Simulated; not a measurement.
Input

```yaml
crystal:
  lattice:
    - [4.4723392718, 0.0, 0.0]
    - [0.0, 4.4723392718, 0.0]
    - [0.0, 0.0, 4.4723392718]
  atoms:
    - { symbol: Mn, position: [1.0, 0.0, 0.0], spin: -0.195 }
    - { symbol: Mn, position: [0.5, 0.5, 0.5], spin: -0.195 }
    - { symbol: Mn, position: [0.25, 0.0, 0.5], spin: -0.065 }
    - { symbol: Mn, position: [0.75, 0.0, 0.5], spin: -0.065 }
    - { symbol: Mn, position: [0.5, 0.25, 0.0], spin: -0.065 }
    - { symbol: Mn, position: [0.5, 0.75, 0.0], spin: -0.065 }
    - { symbol: Mn, position: [0.0, 0.5, 0.25], spin: -0.065 }
    - { symbol: Mn, position: [0.0, 0.5, 0.75], spin: -0.065 }
hamiltonian:
  xc: blyp
  pseudopotentials:
    kind: paw
    paw:
      Mn: "pseudopotentials/Mn.paw"
basis:
  ecutwfc: 420
  fft_grid_basis: typed
kpoints:
  mp_grid: { grid: [8, 8, 8], shift: [0, 0, 0] }
magnetization:
  spin_polarized: true
scf:
  occupations: { method: fermi_dirac, width: 0.05 }
output:
  write_density: true
  write_potential: true
  elf: true
  volumetric_format: npy
```

Output

```
Engine: dft, aarch64-unknown-linux-gnu
Pseudopotentials: kind: paw
Pseudopotential: Mn, paw, valence charge 15, recommended cutoff 420 eV (normal) 
Functional definition: BLYP
  parameter beta = 0.0042
  parameter a = 0.04918
  parameter b = 0.132
  parameter c = 0.2533
  parameter d = 0.349
  exchange = b88_x(beta = beta)
  correlation = lyp_c(a = a, b = b, c = c, d = d)
Crystal: 8 atoms, lattice volume = 89.455 Å³
Basis set: ecut = 420 eV, 1743 PW (Γ), exchange–correlation on 60×60×60 points (8 copies of the dense FFT grid, shifted against one another)
Bands: 73, of which v1, the nominal top of the filled ones, is band 60 counted from 1 (59 counted from 0)
Symmetry: 48 space group operations
Space group: Pm-3n (ITA 223), of the structure as read, at distance tolerance 4.5e-5 Å
Magnetic group: BNS 223.104 (UNI 1606), of the structure as read, at distance tolerance 4.5e-5 Å
k-points: 35 of 512
Non-local potential: Mn, projectors of the file, l = 0: 3, l = 1: 2, l = 2: 3, l = 3: 1
PAW form: soft (Blöchl's): semilocal exchange-correlation on the pseudo side does not see the compensation charge
PAW frozen core: Mn, regenerated for the run's functional, and the local potential with it (the file was generated under x = pbe(κ = 0.804, μ = 0.2195149727645171), c = pbe(β = 0.06672455060314922))
PAW one-centre angular grid: Mn, 590 points (default); XC on 64 Gauss nodes
Initial density: superposition of atomic densities (chi_scale 0.1, normalization cell)
Starting moments: Σ|m| = 0.78 μB on 8 of 8 sites
Initial wavefunctions: pseudopotential atomic-orbital guess
Functional: x = b88, c = lyp
SCF iter   1: F=—  HF=-31243.125785 eV  |F-HF|=—  |Δ(HF+E_count)|=         —  Δρ=5.61e-2 (↑4.86e-2 ↓5.61e-2)  dr2=6.53e0  dr2_m=2.73e-2  M=-0.326 μB ∫|m|=0.352 μB  β_m=0.30  ethr=3.10e-3  ⟨swp⟩=4.5  Hψ=14713  notcnv=0
Mixer restart at iter 1: flushing history
spin=Collinear: Kerker preconditioning applied to the charge; magnetization (m = ρ↑ − ρ↓) channel mixes plain (no charge-response kernel on spin).
...
Free energy (F): -31248.188676 eV
Harris-Foulkes:  -31248.188676 eV  (|F-HF|=1.82e-11)
Internal energy: -31248.076618 eV  (E = F + TS)
E sigma→0 (E₀):  -31248.132647 eV
Entropy (-TS):   -0.112058 eV (-14.007 meV/atom)
Fermi energy:    20.042085 eV
--- Per-component energies (eV) ---
  E_band       = -1304.205542
  E_kinetic    = 2465.687424
  E_local      = -12933.503301  (includes V_loc(G=0)·N_el)
  E_nonlocal   = 1891.855241
  E_hartree    = 5388.811767
  E_xc         = -908.560321
  E_vxc        = -1161.583519  (∫ρ·V_xc dr)
  E_paw        = -10451.474611  (= ΣΔE_a)
  E_vpaw       = -2344.284271  (= ΣTr[D̂ρ^β])
  E_aug_tail   = -0.000075  (compensation charges beyond the density's cutoff)
  E_ewald      = -16700.991799
  E_core_change = 0.099059  (= ΣΔE_core)
  E_smearing   = -0.112058  (= −TS)
  E_closure    = -0.000000  (closes the sum)
  Σ components = -31248.188676   (vs F -31248.188676, Δ=0.00e0)
--- Band table (eV; the first three rows and the last of 70) ---
  k-point 0 ↑: bands = ["-59.1031", "-59.0212", "-59.0212", "-58.9216", "-58.8852", "-58.8735", "-58.8735", "-58.8735", "-28.4304", "-28.4304", "-28.3485", "-28.0997", "-28.0997", "-28.0997", "-27.9380", "-27.9380", "-27.9380", "-27.7431", "-27.7431", "-27.7431", "-27.6876", "-27.6876", "-27.6876", "-27.6127", "-27.6127", "-27.6127", "-27.5909", "-27.5909", "-27.5909", "-27.3908", "-27.3908", "-27.3908", "11.9067", "15.6659", "15.6659", "16.3724", "16.6273", "16.6273", "16.6273", "17.0126", "17.2197", "17.2197", "17.2197", "17.5171", "17.5171", "17.5171", "17.9710", "18.0167", "18.0167", "18.3339", "18.3339", "18.3339", "18.4343", "18.4343", "19.2044", "19.2044", "19.2044", "20.2519", "20.2519", "20.2519", "20.2690", "20.2690", "20.2690", "20.4472", "20.4472", "20.9340", "20.9340", "21.4061", "21.4061", "21.4061", "21.7022", "21.7022", "21.7022"]
  k-point 1 ↑: bands = ["-59.0985", "-59.0226", "-59.0171", "-58.9234", "-58.8866", "-58.8778", "-58.8735", "-58.8735", "-28.4328", "-28.4119", "-28.3359", "-28.0971", "-28.0971", "-28.0800", "-27.9469", "-27.9469", "-27.9217", "-27.7410", "-27.7368", "-27.7368", "-27.6980", "-27.6980", "-27.6897", "-27.6218", "-27.6113", "-27.6037", "-27.6037", "-27.5889", "-27.5889", "-27.4294", "-27.3914", "-27.3914", "12.0417", "15.5848", "15.7616", "16.1103", "16.6027", "16.6027", "16.9337", "16.9960", "17.1892", "17.1892", "17.2366", "17.3157", "17.5608", "17.5608", "17.8135", "17.9073", "18.2394", "18.3206", "18.3206", "18.4048", "18.4626", "18.4669", "19.2264", "19.2264", "19.3035", "19.9005", "20.2232", "20.2232", "20.2455", "20.3679", "20.3679", "20.4483", "20.8306", "20.8726", "20.8963", "21.4346", "21.4346", "21.4519", "21.6267", "21.6267", "21.7046"]
  k-point 2 ↑: bands = ["-59.0861", "-59.0274", "-59.0051", "-58.9297", "-58.8903", "-58.8878", "-58.8735", "-58.8735", "-28.4367", "-28.4032", "-28.2540", "-28.0908", "-28.0908", "-28.0240", "-27.9647", "-27.9647", "-27.8783", "-27.7379", "-27.7379", "-27.7350", "-27.7042", "-27.7042", "-27.6957", "-27.6703", "-27.6484", "-27.5891", "-27.5891", "-27.5828", "-27.5828", "-27.5376", "-27.3930", "-27.3930", "12.4365", "15.3259", "15.7722", "15.9551", "16.5563", "16.5563", "16.8246", "17.0887", "17.0887", "17.1146", "17.2758", "17.2864", "17.6512", "17.6512", "17.7657", "17.7981", "18.3954", "18.4207", "18.4207", "18.4782", "18.5320", "18.6283", "19.1769", "19.1769", "19.5028", "19.5418", "20.1106", "20.1106", "20.2290", "20.4841", "20.6013", "20.6013", "20.7463", "20.7909", "21.2126", "21.4140", "21.4140", "21.5391", "21.5752", "21.6348", "21.6348"]
  k-point 34 ↓: bands = ["-59.3682", "-59.3682", "-59.3682", "-59.3682", "-59.3682", "-59.3682", "-59.1622", "-59.1622", "-28.3587", "-28.3587", "-28.3587", "-28.3587", "-28.3587", "-28.3587", "-28.3178", "-28.3178", "-28.1692", "-28.1692", "-28.1692", "-28.1692", "-28.1692", "-28.1692", "-28.1538", "-28.1538", "-28.1538", "-28.1538", "-27.9363", "-27.9363", "-27.9363", "-27.9363", "-27.9363", "-27.9363", "15.7867", "15.7867", "15.7867", "15.7867", "15.7867", "15.7867", "16.1967", "16.1967", "17.1539", "17.1539", "17.1539", "17.1539", "17.7616", "17.7616", "17.7616", "17.7616", "17.7616", "17.7616", "18.3269", "18.3269", "18.3269", "18.3269", "18.3269", "18.3269", "19.8093", "19.8093", "19.8093", "19.8093", "19.8093", "19.8093", "20.7199", "20.7199", "20.7199", "20.7199", "20.7199", "20.7199", "21.0287", "21.0287", "21.0287", "21.0287", "21.9903"]
```

Command:

```sh
dft run input.yaml --threads 4 --pin off --max-ram 8192MiB --backend cpu --events-out ev --progress --plain --runs-dir out
```

On 4 threads of Arm Neoverse V2 (shared host) this took about 21 s of wall time and 79 s of CPU time, with 0.74 GiB at the peak.
